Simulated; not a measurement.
Theory: DFT PBE, scalar-relativistic, plane waves, PAW. All cells share a 420 eV cutoff and Γ-centred k meshes spaced at most about 0.3 Å⁻¹ (2π included). No spin polarisation.

All energies are static (0 K, no zero-point motion).

Compare these two cells of ScAl₂N₃, each relaxed at this level.

A.

```cif
data_structure
_symmetry_space_group_name_H-M 'P31m'
_symmetry_Int_Tables_number 157
_cell_length_a 5.6772
_cell_length_b 5.6772
_cell_length_c 5.0974
_cell_angle_alpha 90.000
_cell_angle_beta 90.000
_cell_angle_gamma 120.000
_cell_volume 142.28
loop_
_atom_site_label
_atom_site_type_symbol
_atom_site_symmetry_multiplicity
_atom_site_Wyckoff_symbol
_atom_site_fract_x
_atom_site_fract_y
_atom_site_fract_z
_atom_site_occupancy
Sc1 Sc 2 b 0.66667 0.33333 0.98655 1
Al1 Al 3 c 0.00000 0.32605 0.50024 1
Al2 Al 1 a 0.00000 0.00000 0.99757 1
N1 N 3 c 0.00000 0.30912 0.87166 1
N2 N 2 b 0.66667 0.33333 0.40917 1
N3 N 1 a 0.00000 0.00000 0.37525 1
```

B.

```cif
data_structure
_symmetry_space_group_name_H-M 'Cmc2_1'
_symmetry_Int_Tables_number 36
_cell_length_a 9.8761
_cell_length_b 5.6795
_cell_length_c 5.0230
_cell_angle_alpha 90.000
_cell_angle_beta 90.000
_cell_angle_gamma 90.000
_cell_volume 281.75
loop_
_atom_site_label
_atom_site_type_symbol
_atom_site_symmetry_multiplicity
_atom_site_Wyckoff_symbol
_atom_site_fract_x
_atom_site_fract_y
_atom_site_fract_z
_atom_site_occupancy
Sc1 Sc 4 a 0.00000 0.32229 0.52138 1
Al1 Al 8 b 0.67121 0.66451 0.00509 1
N1 N 8 b 0.68094 0.65156 0.62664 1
N2 N 4 a 0.00000 0.30907 0.09016 1
```

Problem. Which arrangement of the elements on these sites is preferred, and by what margin?

Solution. B is lower, by 42 meV/atom. The two share one framework of sites and differ in which element sits where. A has Sc and Al ordered on wurtzite sites, space group P31m (No. 157), 11.9 Å³/atom and a gap of 3.47 eV on its mesh; B has Sc and Al ordered on wurtzite sites, space group Cmc2_1 (No. 36), 11.7 Å³/atom and a gap of 2.99 eV. Counting N atoms around Al and Sc (those within 1.25 times the shortest such distance or 1.15 times the sum of covalent radii, 1.27 where that leaves under three), A and B both have Sc 4, Al 4. In A, Sc is surrounded by 4 N at 2.05–2.15 Å, 1 N at 2.94 Å, 9 Al at 3.13–3.28 Å and 3 Sc at 3.28 Å; around Al on a site of symmetry m lie 4 N at 1.90–1.97 Å, 4 Sc at 3.13–3.24 Å, 8 Al at 3.14–3.31 Å and 1 N at 3.21 Å; N on a site of symmetry m is surrounded by 2 Al at 1.87–1.90 Å and 2 Sc at 2.05 Å; 3 more sites not described. In B, around Sc lie 4 N at 2.10–2.17 Å, 1 N at 2.86 Å, 8 Al at 3.09–3.25 Å and 2 Sc at 3.22 Å; Al has 4 N at 1.90–1.93 Å, 4 Sc at 3.09–3.25 Å, 6 Al at 3.11–3.24 Å and 1 N at 3.12 Å; N on a site of symmetry 1 has 3 Al at 1.90 Å and 1 Sc at 2.10 Å; 1 more site not described. Both come from invented guesses.

Kohn–Sham gaps at this level usually fall short of measured ones. Cells relaxed within their symmetry can be saddle points.
